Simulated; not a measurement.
The calculation used an electronic-structure code, DFT PBE, scalar-relativistic, plane waves, PAW. Cutoff 420 eV, Γ-centred meshes of about 0.25 Å⁻¹ or finer for metals and 0.3 Å⁻¹ for insulators (2π included), Gaussian smearing. No spin polarisation.

Relaxed structures of B₂Pd₃Pt, with energies over the first row. Coordination counts B atoms around Pd and Pt (those within 1.25 times the shortest such distance or 1.15 times the sum of covalent radii, 1.27 where that leaves under three; a slash parts the counts of unlike sites).

```json
{"#": "1", "form": "Pm", "sites": "B 1a, 1b; Pd 1b, 1b, 1a; Pt 1a", "V (Å³/atom)": "13.0", "coordination": "Pd 3, Pt 3", "ΔE (meV/atom)": "0"}
{"#": "2", "form": "Fmm2", "sites": "B 8b; Pd 4a, 8c; Pt 4a", "V (Å³/atom)": "12.1", "coordination": "Pd 4, Pt 4", "ΔE (meV/atom)": "211"}
```

A further structure, relaxed alike:

```xyz
6
Lattice="3.8265 0.0000 0.0000 0.0000 3.8265 0.0000 0.0000 0.0000 5.3317" Properties=species:S:1:pos:R:3 pbc="T T T"
B     0.0000    1.9133    4.2414
B     1.9133    0.0000    1.0903
Pd    1.9133    1.9133    0.0000
Pd    0.0000    1.9133    2.2308
Pd    1.9133    0.0000    3.1009
Pt    0.0000    0.0000    0.0000
```

Q: Place it among the others.

A: It falls between rows 1 and 2, 133 meV/atom above row 1, with space group P-4m2 (No. 115) and 13.0 Å³/atom. Counting B atoms around Pd and Pt, this cell has Pd 1/4, Pt 4 and row 1 has Pd 3, Pt 3. B has 1 Pd at 2.01 Å, 2 Pd at 2.20 Å and 2 Pt at 2.20 Å; Pd on a site of symmetry -4m2 is surrounded by 4 B at 2.20 Å, 4 Pt at 2.71 Å and 4 Pd at 2.94 Å; around Pd on a site of symmetry 2mm lie 1 B at 2.01 Å, 6 Pd at 2.84–2.94 Å, 4 B at 2.94 Å and 2 Pt at 2.94 Å; around Pt lie 4 B at 2.20 Å, 4 Pd at 2.71 Å and 4 Pd at 2.94 Å.

These runs have no spin–orbit coupling, which can matter for Pt. Trial moments fell under 0.15 μB along the way in Pm, P-4m2 and Fmm2; another start might hold them. With atoms moved at random, row 1 came back. Row 2 and the further cell had no clear such test and can be saddle points.

Wall time of the runs, where recorded: PBE single point (3 runs, 6 atoms), 14 to 41 s each on one thread; PBE cell relaxation (3 runs, 6 atoms), 73 s to 3.7 min each on one thread; PBE phonon run, 17 min on 3 threads. They ran on Intel Xeon 6975P-C (Granite Rapids). Launch command of the longest: `dft run input.yaml --threads 3 --pin off --max-ram 7680MiB --backend cpu --events-out ev --progress --plain --runs-dir out`. This isn't a like-for-like benchmark. The hosts were shared with other jobs. The program was a development build.
